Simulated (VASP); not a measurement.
# CsBr: relaxation under a pulling force, by pulling force on each of the two atoms

CsBr, molecule in box, 2 atoms in the cell. PBE; PAW potentials Br, Cs_sv (PBE set).

| Pulling force on each of the two atoms (eV/A) | Distance of the two atoms at the start (A) | Distance after relaxation (A) |
|---|---|---|
| 0 | 3.072 | 3.074 |
| 0.3 | 3.072 | 3.168 |
| 0.6 | 3.072 | 3.305 |

## Input of the first row

INCAR:
```
ALGO = Normal ; EDIFF = 1E-6
EDIFFG = -0.02 ; ENCUT = 520
IBRION = 2 ; ISIF = 2
ISMEAR = 0 ; ISYM = 0
LASPH = True ; LCHARG = False
LREAL = False ; LWAVE = False
NELM = 100 ; NSW = 60
PREC = Accurate ; SIGMA = 0.01
```

KPOINTS:
```
k-points
0
Gamma
  1 1 1
```

POSCAR:
```
CsBr
1.0
    9.0000000000      0.0000000000      0.0000000000
    0.0000000000      9.0000000000      0.0000000000
    0.0000000000      0.0000000000     13.0000000000
Br Cs
1 1
Direct
    0.5014444400      0.5023333300      0.3844518800
    0.5014444400      0.5023333300      0.6207788800
```

Commands:
```
cat potpaw_PBE.64/Br/POTCAR potpaw_PBE.64/Cs_sv/POTCAR > POTCAR
mpirun -np 1 vasp_gam > vasp.out
```

Changes of the last row against the first:
```
+ EFOR = 0.00000 0.00000 -0.60000 0.00000 0.00000 0.60000
```

VASP 6.6.1 took 68 s on 1 core (Intel Xeon Platinum 8488C (Sapphire Rapids)), a shared host.
